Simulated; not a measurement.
Calculated with an electronic-structure code: RbGaS$_{2}$, relaxation

Input:

```yaml
crystal:
  lattice:
    - [3.640124, 5.986995, 0.0]
    - [3.640124, -5.986995, 0.0]
    - [2.261376, 0.0, -5.32746]
  atoms:
    - { symbol: Ga, position: [0.9967, 0.0033, 0.75] }
    - { symbol: Ga, position: [0.0033, 0.9967, 0.25] }
    - { symbol: Rb, position: [0.3547, 0.6453, 0.75] }
    - { symbol: Rb, position: [0.6453, 0.3547, 0.25] }
    - { symbol: S, position: [0.28, 0.08, 0.908] }
    - { symbol: S, position: [0.92, 0.72, 0.592] }
    - { symbol: S, position: [0.72, 0.92, 0.092] }
    - { symbol: S, position: [0.08, 0.28, 0.408] }
  symmetry: { tolerance: 0.0003 }
kpoints:
  mp_grid: { grid: [4, 4, 4], shift: [0, 0, 0] }
magnetization:
  spin_polarized: false
scf:
  occupations: { method: gaussian, width: 0.1252 }
  lower_state_search: "off"
hamiltonian:
  pseudopotentials: { kind: paw }
  xc: r2scan
basis:
  ecutwfc: 500
  fft_grid_basis: typed
relax:
  max_steps: 80
  cell: { p_target: 20.0 }
output:
  forces: true
  stress: true
  eigenvalues: true
  bader: true
  populations: true
  elf: true
  write_potential: true
  volumetric_format: npy
  dos:
    e_range: [-12, 8]
    de: 0.05
    projected: { site_lists: { Ga: [Ga], Rb: [Rb], S: [S] } }
  write_density: true
checkpoint:
  read: saved_state
```

Run with:

```bash
dft run input.yaml --threads 2 --pin off --max-ram 3584MiB --backend cpu --events-out ev --progress --plain --runs-dir out
```

Origin of the cell: a known structure type with other elements, at an estimated volume, so it need not be a known compound.

The saved state is a converged single point of the same cell.

Steps («new basis» is an SCF on plane waves selected anew at the same cell):

| step | ΔH (meV/atom) | max force component (eV/Å) | P (GPa) | volume (Å³) | SCF iterations | step was |
| --- | --- | --- | --- | --- | --- | --- |
| 1 | 0.0 | 0.720 | 2.46 | 232.21 | 5 | accepted |
| 2 | -434.8 | 0.797 | 6.44 | 201.87 | 7 | accepted |
| 3 | -722.9 | 0.670 | 12.59 | 175.77 | 7 | accepted |
| 4 | -839.6 | 0.160 | 19.02 | 157.12 | 7 | accepted |
| 5 | -855.8 | 0.198 | 20.98 | 152.03 | 7 | accepted |
| 6 | -860.5 | 0.106 | 20.42 | 152.16 | 6 | accepted |
| 7 | -861.4 | 0.057 | 19.93 | 152.84 | 6 | accepted |
| 8 | -861.4 | 0.016 | 20.02 | 152.80 | 4 | accepted |
| 9 | -861.5 | 0.006 | 20.00 | 152.82 | 5 | accepted |
| 10 | -860.4 | 0.007 | 19.97 | 152.82 | 7 | new basis |

Step 1, with forces in eV/Å:

```xyz
8
Lattice="3.640 5.987 0.000 3.640 -5.987 0.000 2.261 0.000 -5.327" Properties=species:S:1:pos:R:3:forces:R:3 pbc="T T T" step=1
Ga    5.336    5.947   -3.996    0.000    0.051    0.000
Ga    4.205   -5.947   -1.332    0.000   -0.051    0.000
Rb    5.336   -1.740   -3.996    0.000    0.038    0.000
Rb    4.205    1.740   -1.332    0.000   -0.038    0.000
S     3.364    1.197   -4.837    0.632    0.720    0.453
S     7.309    1.197   -3.154   -0.632    0.720   -0.453
S     6.178   -1.197   -0.490   -0.632   -0.720   -0.453
S     2.233   -1.197   -2.174    0.632   -0.720    0.453
```

Step 2, with forces in eV/Å:

```xyz
8
Lattice="3.471 5.691 -0.007 3.471 -5.691 -0.007 2.167 0.000 -5.114" Properties=species:S:1:pos:R:3:forces:R:3 pbc="T T T" step=2
Ga    5.097    5.649   -3.842    0.000   -0.019    0.000
Ga    4.013   -5.649   -1.285    0.000    0.019    0.000
Rb    5.097   -1.656   -3.842    0.000    0.074    0.000
Rb    4.013    1.656   -1.285    0.000   -0.074    0.000
S     3.281    1.213   -4.612    0.700    0.797    0.440
S     6.913    1.213   -3.072   -0.700    0.797   -0.440
S     5.829   -1.213   -0.516   -0.700   -0.797   -0.440
S     2.197   -1.213   -2.055    0.700   -0.797    0.440
```

Step 3, with forces in eV/Å:

```xyz
8
Lattice="3.304 5.395 -0.032 3.304 -5.395 -0.032 2.099 0.000 -4.951" Properties=species:S:1:pos:R:3:forces:R:3 pbc="T T T" step=3
Ga    4.878    5.349   -3.745    0.000   -0.100    0.000
Ga    3.829   -5.349   -1.270    0.000    0.100    0.000
Rb    4.878   -1.562   -3.745    0.000    0.159    0.000
Rb    3.829    1.562   -1.270    0.000   -0.159    0.000
S     3.221    1.226   -4.438    0.589    0.670    0.353
S     6.536    1.226   -3.053   -0.589    0.670   -0.353
S     5.486   -1.226   -0.577   -0.589   -0.670   -0.353
S     2.171   -1.226   -1.962    0.589   -0.670    0.353
```

Step 4, with forces in eV/Å:

```xyz
8
Lattice="3.155 5.144 -0.095 3.155 -5.144 -0.095 2.100 0.000 -4.903" Properties=species:S:1:pos:R:3:forces:R:3 pbc="T T T" step=4
Ga    4.730    5.089   -3.773    0.000   -0.108    0.000
Ga    3.680   -5.089   -1.321    0.000    0.108    0.000
Rb    4.730   -1.459   -3.773    0.000    0.160    0.000
Rb    3.680    1.459   -1.321    0.000   -0.160    0.000
S     3.223    1.245   -4.379    0.002    0.149    0.120
S     6.237    1.245   -3.167   -0.002    0.149   -0.120
S     5.187   -1.245   -0.715   -0.002   -0.149   -0.120
S     2.173   -1.245   -1.928    0.002   -0.149    0.120
```

Step 5, with forces in eV/Å:

```xyz
8
Lattice="3.077 5.079 -0.179 3.077 -5.079 -0.179 2.174 0.000 -4.989" Properties=species:S:1:pos:R:3:forces:R:3 pbc="T T T" step=5
Ga    4.708    5.010   -3.921    0.000   -0.107    0.000
Ga    3.621   -5.010   -1.426    0.000    0.107    0.000
Rb    4.708   -1.396   -3.921    0.000   -0.065    0.000
Rb    3.621    1.396   -1.426    0.000    0.065    0.000
S     3.248    1.265   -4.465   -0.198    0.055   -0.082
S     6.167    1.265   -3.377    0.198    0.055    0.082
S     5.080   -1.265   -0.882    0.198   -0.055    0.082
S     2.161   -1.265   -1.971   -0.198   -0.055   -0.082
```

Step 6, with forces in eV/Å:

```xyz
8
Lattice="3.063 5.094 -0.225 3.063 -5.094 -0.225 2.232 0.000 -5.041" Properties=species:S:1:pos:R:3:forces:R:3 pbc="T T T" step=6
Ga    4.736    5.015   -4.005    0.000   -0.024    0.000
Ga    3.621   -5.015   -1.485    0.000    0.024    0.000
Rb    4.736   -1.366   -4.005    0.000    0.034    0.000
Rb    3.621    1.366   -1.485    0.000   -0.034    0.000
S     3.240    1.309   -4.535    0.021   -0.106   -0.038
S     6.232    1.309   -3.476   -0.021   -0.106    0.038
S     5.116   -1.309   -0.956   -0.021    0.106    0.038
S     2.125   -1.309   -2.014    0.021    0.106   -0.038
```

Step 7, with forces in eV/Å:

```xyz
8
Lattice="3.065 5.097 -0.254 3.065 -5.097 -0.254 2.276 0.000 -5.081" Properties=species:S:1:pos:R:3:forces:R:3 pbc="T T T" step=7
Ga    4.772    5.027   -4.065    0.000    0.052    0.000
Ga    3.634   -5.027   -1.525    0.000   -0.052    0.000
Rb    4.772   -1.380   -4.065    0.000   -0.022    0.000
Rb    3.634    1.380   -1.525    0.000    0.022    0.000
S     3.286    1.299   -4.586   -0.050   -0.005    0.057
S     6.258    1.299   -3.545    0.050   -0.005   -0.057
S     5.120   -1.299   -1.004    0.050    0.005   -0.057
S     2.147   -1.299   -2.045   -0.050    0.005    0.057
```

Step 8, with forces in eV/Å:

```xyz
8
Lattice="3.063 5.103 -0.255 3.063 -5.103 -0.255 2.277 0.000 -5.078" Properties=species:S:1:pos:R:3:forces:R:3 pbc="T T T" step=8
Ga    4.771    5.030   -4.064    0.000   -0.001    0.000
Ga    3.632   -5.030   -1.525    0.000    0.001    0.000
Rb    4.771   -1.386   -4.064    0.000    0.016    0.000
Rb    3.632    1.386   -1.525    0.000   -0.016    0.000
S     3.281    1.299   -4.577    0.008    0.000   -0.016
S     6.260    1.299   -3.550   -0.008    0.000    0.016
S     5.122   -1.299   -1.012   -0.008    0.000    0.016
S     2.143   -1.299   -2.038    0.008    0.000   -0.016
```

Step 10, with forces in eV/Å:

```xyz
8
Lattice="3.064 5.100 -0.254 3.064 -5.100 -0.254 2.275 0.000 -5.078" Properties=species:S:1:pos:R:3:forces:R:3 pbc="T T T" step=10
Ga    4.771    5.028   -4.062    0.000    0.007    0.000
Ga    3.633   -5.028   -1.523    0.000   -0.007    0.000
Rb    4.771   -1.382   -4.062    0.000    0.001    0.000
Rb    3.633    1.382   -1.523    0.000   -0.001    0.000
S     3.281    1.299   -4.578   -0.001    0.000    0.003
S     6.261    1.299   -3.546    0.001    0.000   -0.003
S     5.123   -1.299   -1.007    0.001    0.000   -0.003
S     2.143   -1.299   -2.039   -0.001    0.000    0.003
```

```
Enthalpy lowered by     : 860.4 meV/atom
Volume change           : -34.19 %
Final pressure          : 19.97 GPa
Relaxation steps listed : 10
Gap on the mesh         : 3.16 eV
```

Caveats: the relaxation held the start's symmetry, so the end may be a saddle point.

Time: 320 s of wall time on 2 CPU thread(s) of a shared host, from a saved density.
